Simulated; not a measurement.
**17O nuclear quadrupole resonance in YPO4**

Cell: an entry of the Crystallography Open Database (COD) whose atoms were relaxed with PBE, the cell held.

Space group I4_1/amd:1 (No. 141); a = 6.8620, c = 6.1740 Å.

| site | Wyckoff | site symmetry | x | y | z |
| --- | --- | --- | --- | --- | --- |
| Y | 4a | -4m2 | 0.0000 | 0.0000 | 0.0000 |
| P | 4b | -4m2 | 0.0000 | 0.0000 | 0.5000 |
| O | 16h | .m. | 0.0000 | 0.1760 | 0.3412 |

One atom of each set is listed; the run and its k-mesh use a cell of 12 atoms with edges of 5.75, 5.75, 5.75 Å.

The numbers come from a DFT calculation (PBE, plane waves and PAW, with spin–orbit coupling, 420 eV cutoff, Γ-centred 5×5×5 k-points, Fermi–Dirac smearing 0.02 eV).

17O: I = 5/2, Q = -25.58 mb (year-2017 value). Static lattice, zero field.

Task: Predict the zero-field 17O lines of each site.

Result: For I = 5/2 and η = 0 the lines are 3|C_Q|/20 and twice that; η pulls their ratio below 2.

| site | atoms | V_zz (10²¹ V/m²) | C_Q (MHz) | η | line frequencies (MHz) |
| --- | --- | --- | --- | --- | --- |
| O | 8 | 9.41 | -5.82 | 0.15 | 0.895, 1.74 |

At O V_zz points along its shortest bond, to P (within 5°).

The database positions were far from equilibrium, so the relaxed structure may not be the compound's real one.

The run took 84 s of wall time (84 s of CPU time) and 0.93 GiB at its peak, on 1 thread of Arm Neoverse V2 (aarch64; 8 cores open to the job, memory cap 2.5 GiB, no GPU), a shared host with a load of 0.2 a core.
